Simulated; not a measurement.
An input:

```yaml
crystal:
  lattice:
    - [5.3528440395, 0.0, 0.0]
    - [0.0, 5.3528440395, 0.0]
    - [0.0, 0.0, 5.3528440395]
  atoms:
    - { symbol: Au, position: [0.0, 1.0, 0.0] }
    - { symbol: Au, position: [0.5, 0.5, 0.5] }
    - { symbol: Au, position: [0.25, 0.0, 0.5] }
    - { symbol: Au, position: [0.75, 1.0, 0.5] }
    - { symbol: Au, position: [0.5, 0.25, 1.0] }
    - { symbol: Au, position: [0.5, 0.75, 0.0] }
    - { symbol: Au, position: [1.0, 0.5, 0.25] }
    - { symbol: Au, position: [0.0, 0.5, 0.75] }
hamiltonian:
  xc: rpbe
  pseudopotentials:
    kind: paw
    paw:
      Au: "pseudopotentials/Au.paw"
basis:
  ecutwfc: 420
  fft_grid_basis: typed
kpoints:
  mp_grid: { grid: [6, 6, 6], shift: [0, 0, 0] }
magnetization:
  spin_polarized: false
scf:
  occupations: { method: fermi_dirac, width: 0.1 }
```

Output

```
Engine: dft, aarch64-unknown-linux-gnu
Pseudopotentials: kind: paw
Pseudopotential: Au, paw, valence charge 19, recommended cutoff 420 eV (normal) 
Functional definition: RPBE
  parameter kappa = 0.804
  parameter beta = 0.06672455060314922
  exchange = rpbe_x(kappa = kappa, mu = beta*pi^2/3)
  correlation = pbe_c(beta = beta)
Crystal: 8 atoms, lattice volume = 153.375 Å³
Basis set: ecut = 420 eV, 2969 PW (Γ)
Bands: 85, of which v1, the nominal top of the filled ones, is band 76 counted from 1 (75 counted from 0)
Symmetry: 48 space group operations
Space group: Pm-3n (ITA 223), of the structure as read, at distance tolerance 5.4e-5 Å
k-points: 20 of 216
Non-local potential: Au, projectors of the file, l = 0: 3, l = 1: 2, l = 2: 2, l = 3: 1
PAW form: soft (Blöchl's): semilocal exchange-correlation on the pseudo side does not see the compensation charge
PAW frozen core: Au, regenerated for the run's functional, and the local potential with it (the file was generated under x = pbe(κ = 0.804, μ = 0.2195149727645171), c = pbe(β = 0.06672455060314922))
PAW one-centre angular grid: Au, 590 points (default); XC on 64 Gauss nodes
Initial density: superposition of atomic densities (neutral atoms: chi_scale 0, normalization atom), corrected by the library's trained network
Initial wavefunctions: pseudopotential atomic-orbital guess
Functional: x = rpbe, c = pbe(β = 0.06672455060314922)
SCF iter   1: F=—  HF=-105307.042713 eV  |F-HF|=—  |Δ(HF+E_count)|=         —  Δρ=5.31e-3  dr2=4.23e-2  ethr=1.77e-3  ⟨swp⟩=4.9  Hψ=5156  notcnv=0  defer=6
SCF iter   2: F=—  HF=-105307.039610 eV  |F-HF|=—  |Δ(HF+E_count)|=   3.10e-3  Δρ=2.32e-3  dr2=7.68e-3  ethr=2.78e-5  ⟨swp⟩=2.2  Hψ=2718  notcnv=0  defer=9
SCF iter   3: F=—  HF=-105307.038270 eV  |F-HF|=—  |Δ(HF+E_count)|=   1.34e-3  Δρ=5.97e-4  dr2=4.19e-4  ethr=5.05e-6  ⟨swp⟩=2.1  Hψ=2541  notcnv=0  defer=9
SCF iter   4: F=—  HF=-105307.038313 eV  |F-HF|=—  |Δ(HF+E_count)|=   4.31e-5  Δρ=1.12e-4  dr2=2.26e-5  ethr=2.75e-7  ⟨swp⟩=2.0  Hψ=3177  notcnv=0  defer=9
SCF iter   5: F=—  HF=-105307.038299 eV  |F-HF|=—  |Δ(HF+E_count)|=   1.41e-5  Δρ=3.42e-5  dr2=1.40e-6  ethr=1.49e-8  ⟨swp⟩=2.1  Hψ=2481  notcnv=0  defer=9
SCF iter   6: F=—  HF=-105307.038300 eV  |F-HF|=—  |Δ(HF+E_count)|=   3.32e-7  Δρ=1.17e-5  dr2=1.83e-7  ethr=9.24e-10  ⟨swp⟩=2.0  Hψ=3194  notcnv=0  defer=9
SCF iter   7: F=-105307.038300 eV  HF=-105307.038300 eV  |F-HF|=6.04e-9  |Δ(HF+E_count)|=   3.84e-8  Δρ=3.25e-6  dr2=1.19e-8  ethr=6.58e-11  ⟨swp⟩=2.4  Hψ=3328  notcnv=0
SCF 1 converged in 7 iterations: F = -105307.038300 eV  dr2 = 1.19e-8
SCF converged after 7 iterations
Free energy (F): -105307.038300 eV
Harris-Foulkes:  -105307.038300 eV  (|F-HF|=6.04e-9)
Internal energy: -105306.950389 eV  (E = F + TS)
E sigma→0 (E₀):  -105306.994344 eV
Entropy (-TS):   -0.087911 eV (-10.989 meV/atom)
Fermi energy:    17.653272 eV
--- Per-component energies (eV) ---
  E_band       = -2031.073853
  E_kinetic    = 4832.350689
  E_local      = -15136.192089  (includes V_loc(G=0)·N_el)
  E_nonlocal   = 591.958849
  E_hartree    = 6382.531454
  E_xc         = -1820.506628
  E_vxc        = -2193.058522  (∫ρ·V_xc dr)
  E_paw        = -77768.633638  (= ΣΔE_a)
  E_vpaw       = -2891.207818  (= ΣTr[D̂ρ^β])
  E_aug_tail   = 0.011406  (compensation charges beyond the density's cutoff)
  E_ewald      = -22388.092796
  E_core_change = -0.377635  (= ΣΔE_core)
  E_smearing   = -0.087911  (= −TS)
  E_closure    = 0.000000  (closes the sum)
  Σ components = -105307.038300   (vs F -105307.038300, Δ=0.00e0)
```

Command:

```sh
dft run input.yaml --threads 4 --pin off --max-ram 8192MiB --backend cpu --events-out ev --progress --plain --runs-dir out
```

On 4 threads of Arm Neoverse V1 (shared host) this took about 3.4 s of wall time and 13 s of CPU time, with 0.6 GiB at the peak.
